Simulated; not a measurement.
The system is TiTe.

```xyz
2
Lattice="0.0000 3.0501 3.0501 3.0501 0.0000 3.0501 3.0501 3.0501 0.0000" Properties=species:S:1:pos:R:3 pbc="T T T"
Ti    3.0501    3.0501    3.0501
Te    0.0000    0.0000    0.0000
```

The cell comes from a database or a generator and needn't be the stable form of this composition.

```yaml
Program: an electronic-structure code
Task: relaxation of cell and atoms
Functional: LDA
Potentials_or_basis: built-in PAW
Cutoff: "420 eV (not typed: the program's choice for these potentials)"
k_mesh: 8 × 8 × 8
Occupations: fermi-dirac, width 0.05 eV
Spin: no spin polarisation
```

At the start: volume 28.37 Å³/atom.

Where does the relaxation end?

It ends after 6 steps and the volume is 20.94 Å³/atom (-26.2 %); space group Fm-3m (No. 225, to 0.05 Å).

The path:
```csv
step,energy change (eV),largest force (eV/Å),volume (Å³)
1,0.0000,0.0000,56.75
2,-0.6374,0.0000,48.85
3,-0.8987,0.0000,41.72
4,-0.8988,0.0000,41.93
5,-0.8988,0.0000,41.88
6,-0.8971,0.0000,41.88
```

Final structure:
```yaml
crystal:
  lattice:
    - [0.00000, 2.75627, 2.75627]
    - [2.75627, 0.00000, 2.75627]
    - [2.75627, 2.75627, 0.00000]
  atoms:
    - { symbol: Ti, position: [0.50000, 0.50000, 0.50000] }
    - { symbol: Te, position: [0.00000, 0.00000, 0.00000] }
```

Caveat: the volume moved by over 15 %; the plane-wave basis is chosen anew once the cell has moved, so the energies of steps on either side of that aren't comparable; the PAW data sets come from PBE, with cores solved anew for the run's functional, which leaves a small shift of forces and pressure.

Time and hardware: the LDA cell relaxation behind this (2 atoms in its input) needed 6.4 s of wall time on 2 threads of AMD EPYC 7R43 (Zen 3), with a peak memory of 0.4 GiB. The command was `dft run input.yaml --threads 2 --pin off --max-ram 5632MiB --backend cpu --events-out ev --progress --plain --runs-dir out`. The host was shared with other jobs. The program was a development build.
